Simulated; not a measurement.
Computed with DFT PBE, scalar-relativistic, plane waves, PAW. Settings: cutoff 420 eV, Γ-centred meshes spaced at most about 0.3 Å⁻¹ (2π included), Gaussian smearing. No spin polarisation.

All energies are static (0 K, no zero-point motion).

Compare these two cells of Al3GaO6, each relaxed at this level.

A.

```xyz
10
Lattice="5.2646 0.0000 0.0000 0.0000 2.8845 0.0000 -0.4269 0.0000 8.6969" Properties=species:S:1:pos:R:3 pbc="T T T"
Al    3.3530    0.0000    6.1878
Al    3.1658    1.4422    3.3182
Al    0.7398    1.4422    7.5412
Ga    0.5866    0.0000    1.8061
O     3.3080    1.4422    5.1205
O     1.9373    0.0000    7.1982
O     2.2438    0.0000    2.9018
O     4.7990    1.4422    2.6580
O     1.0469    1.4422    0.6374
O     4.8382    0.0000    7.0867
```

B.

```xyz
10
Lattice="6.0473 -1.4913 0.0000 6.0473 1.4913 0.0000 -1.3539 0.0000 5.5574" Properties=species:S:1:pos:R:3 pbc="T T T"
Al    7.5171    0.0000    1.7446
Al    0.0338    0.0000    4.4298
Al   10.7577    0.0000    1.1549
Ga    3.2222    0.0000    3.8004
O     5.6351    0.0000    1.4315
O     5.1624    0.0000    4.1432
O     1.2945    0.0000    3.1215
O     9.3961    0.0000    2.3500
O     8.9255    0.0000    5.0044
O     1.7587    0.0000    0.6065
```

Question: Which would you expect to be lower, and how large is the difference?

Answer: B is lower, by 25 meV/atom. A has space group Pm (No. 6), 13.2 Å³/atom and a gap of 3.15 eV on its mesh; B has space group Cm (No. 8), 10.0 Å³/atom and a gap of 3.69 eV. Counting O atoms around Al and Ga (those within 1.25 times the shortest such distance or 1.15 times the sum of covalent radii; a slash parts the counts of unlike sites), A has Al 4/5, Ga 5 and B has Al 4/6, Ga 6. The denser one is the lower, and pressure would at first widen the difference. In A, Al on its first site is surrounded by 4 O at 1.74–1.79 Å; around Ga lie 5 O at 1.91–1.99 Å; O on its first site is surrounded by 3 Al at 1.79–1.81 Å; 7 more sites not described. In B, Al on its first site is surrounded by 6 O at 1.90–2.04 Å; Ga has 6 O at 1.95–2.08 Å; O on its first site is surrounded by 2 Al at 1.78 Å and 1 Al at 1.91 Å; 7 more sites not described. Both come from invented guesses. Shaken at random and relaxed again, A came back. Shaken at random and relaxed again, B came back. The lowest form computed isn't among them: it has Al and Ga ordered on corundum sites, space group R3 (No. 146), 9.1 Å³/atom and lies 7 meV/atom below the best shown. Checks on A: phonons real on a 1×4×1 q mesh, imaginary between its points (to 21i cm⁻¹, which can come from the interpolation). Checks on B: no imaginary mode at Γ (other wave vectors untested).

Kohn–Sham gaps at this level usually fall short of measured ones. Some candidate types were left out of the draw beforehand, so a known form may be missing.

The preference for B fits a largely ionic oxide, in which closer packing and more metal-oxygen contacts strengthen the electrostatic attraction. A partly makes up for its lower coordination with shorter, stronger individual bonds, which probably explains why so open a network costs only 25 meV/atom. The ordered corundum arrangement, denser still, continues the trend and agrees with the known preference of alumina for that structure.

B's mix of four- and six-coordinate sites resembles θ-alumina and β-gallia, but its cation order is unexpected: Ga is six-coordinate while some Al is four-coordinate. In β-gallia-type alloys Ga usually favours the tetrahedral sites and Al the octahedral ones, so exchanging Ga with a four-coordinate Al would probably lower the energy of B. The small gap to corundum therefore belongs to this particular order and doesn't settle the competition between the two structure types. Nor does returning after a random shake rule out such an exchange, since small displacements test the local basin rather than cation order.
